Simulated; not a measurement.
**ScAl3N4 (ordering on wurtzite): the band gap by level of theory**

All numbers come from a plane-wave code. These are computed values for a spin-unpolarised cell that may be hypothetical; none is a measurement.

The cell is ScAl3N4, ordered on the wurtzite lattice (Cm) with 8 atoms a cell; cell and atoms were relaxed with r2SCAN. The symmetry is Cm (No. 8, monoclinic); conventional cell a = 11.563 Å, b = 3.205 Å, c = 5.596 Å, β = 118.9°, 11.34 Å³ an atom. Al is surrounded by 4 N at 1.91–1.97 Å; Al is surrounded by 4 N at 1.86–1.96 Å; N is surrounded by 3 Al at 1.90–1.91 Å and 1 Sc at 2.06 Å; N is surrounded by 4 Al at 1.95–1.97 Å; Al is surrounded by 4 N at 1.88–1.95 Å; Sc is surrounded by 4 N at 2.01–2.08 Å; N is surrounded by 2 Al at 1.86–1.88 Å and 2 Sc at 2.01 Å; N is surrounded by 3 Al at 1.92 Å and 1 Sc at 2.08 Å.

```yaml
crystal:
  lattice:
    - [5.78065, -1.60257, -0.10126]
    - [5.78065, 1.60257, -0.10126]
    - [-2.62166, 0.00000, 4.94418]
  atoms:
    - { symbol: Al, position: [0.99735, 0.99735, 0.32628] }
    - { symbol: Al, position: [0.25176, 0.25176, 0.91517] }
    - { symbol: N, position: [0.80917, 0.80917, 0.12250] }
    - { symbol: N, position: [0.05783, 0.05783, 0.72099] }
    - { symbol: Al, position: [0.50505, 0.50505, 0.84203] }
    - { symbol: Sc, position: [0.75716, 0.75716, 0.42697] }
    - { symbol: N, position: [0.31993, 0.31993, 0.67489] }
    - { symbol: N, position: [0.55175, 0.55175, 0.22116] }
```

On this one geometry the levels give:
```json
{"level": "PBE", "k mesh": "8×8×6", "gap (eV)": "3.69", "kind": "indirect", "edges": "D₂–A (0.10) → Γ", "least direct gap (eV)": "3.83", "rough cost": "22 core-seconds"}
{"level": "r2SCAN", "k mesh": "8×8×6", "gap (eV)": "4.26", "kind": "indirect", "edges": "(0.229, -0.234, -1/2) → Γ", "least direct gap (eV)": "4.41", "rough cost": "40 core-seconds"}
{"level": "HSE06", "k mesh": "6×6×4", "gap (eV)": "5.03", "kind": "indirect", "edges": "(0.229, -0.234, -1/2) → Γ", "least direct gap (eV)": "5.09", "rough cost": "10 core-minutes"}
{"level": "PBE0", "k mesh": "6×6×4", "gap (eV)": "5.76", "kind": "indirect", "edges": "A → Γ", "least direct gap (eV)": "5.81", "rough cost": "10 core-minutes"}
```
PBE: smearing of 0.02 eV; the others have fixed occupations.
Wave cutoffs: 420 eV, 500 eV (r2SCAN).
Points off the special ones are mesh points or PBE's searched band edges, reused at the other levels.
Costs come from shared machines and give only the order; PBE's includes the band path. The runs had 4 threads of AMD EPYC 9B14 (Zen 4) (shared host).

HSE06 gives an indirect gap of 5.03 eV, from k = (0.229, -0.234, -1/2) to Γ; the least direct gap is 5.09 eV at Γ.

r2SCAN covers 43 % of the step from PBE to HSE06, while HSE06 needs about 16 times r2SCAN's rough cost (on a coarser mesh). All these functionals give a gap of the same kind, indirect.

r2SCAN (ground state on 8×8×4): The clamped-ion dielectric constant comes out as a tensor with principal values 4.71, 4.78, 4.94. Born charges, averaged over directions: Al +2.62 to +2.74, N -2.86 to -2.65, Sc +2.96 e.

Coordinates of k points refer to the reciprocal vectors of the primitive cell of the runs.
